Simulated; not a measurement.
Theory: DFT PBE, scalar-relativistic, plane waves, PAW. Cutoff 420 eV, Γ-centred meshes of about 0.25 Å⁻¹ or finer for metals and 0.3 Å⁻¹ for insulators (2π included), Gaussian smearing. No spin polarisation.

These are static total energies at zero pressure.

Compare these two cells of Tl2Se, each relaxed at this level.

A.

Space group Fm-3m (No. 225). a = 7.567 Å, b = 7.567 Å, c = 7.567 Å, α = 90.00°, β = 90.00°, γ = 90.00°
```tsv
atom	site	symmetry	x	y	z
Tl	8c	-43m	0.2500	0.7500	0.7500
Se	4a	m-3m	0.0000	0.0000	0.0000
```

B.

Space group I4/mmm (No. 139). a = 3.849 Å, b = 3.849 Å, c = 13.299 Å, α = 90.00°, β = 90.00°, γ = 90.00°
```json
{"atom": "Tl", "site": "4e", "symmetry": "4mm", "x": "0.5000", "y": "0.5000", "z": "0.1296"}
{"atom": "Se", "site": "2a", "symmetry": "4/mmm", "x": "0.0000", "y": "0.0000", "z": "0.0000"}
```

Question: Which is lower in energy, and by how much?

Answer: They are level within the accuracy (3 meV/atom apart, with B the lower in these runs). A has the anti-fluorite type, space group Fm-3m (No. 225), 36.1 Å³/atom and a gap of 0.11 eV on its mesh; B has space group I4/mmm (No. 139), 32.8 Å³/atom and a gap of 0.14 eV. Counting Se atoms around Tl (those within 1.25 times the shortest such distance or 1.15 times the sum of covalent radii; the shortest distance is added where it is long for a bond), A has Tl 4 from 3.3 Å and B has Tl 4 from 3.2 Å. Both come from trial cells of a structure search, whose lowest cell (P6_3/mmc, 35.5 Å³/atom) lies 62 meV/atom below the lower of the two.

No dispersion correction is applied, so the spacing and binding between layers, chains or molecules are poorly described (I4/mmm), and this can change margins and order among such cells. These runs have no spin–orbit coupling, which can matter for Tl. Kohn–Sham gaps at this level usually fall short of measured ones. The missing spin–orbit coupling can work the other way here. Small gaps are read on the mesh alone, and bands can cross between its points. Cells relaxed within their symmetry can be saddle points. Some structure types and database cells were kept out of the candidates from the start, so a known form may be missing.

Time and hardware: 3 of the runs behind this (PBE cell relaxation; inputs of 3 to 6 atoms) took 46 s to 3.6 min of wall time each, on one thread of Arm Neoverse V1. Launch command: `dft run input.yaml --threads 1 --pin off --max-ram 2560MiB --backend cpu --events-out ev --progress --plain --runs-dir out`. The hosts were shared, so the times are rough. The program was a development build.
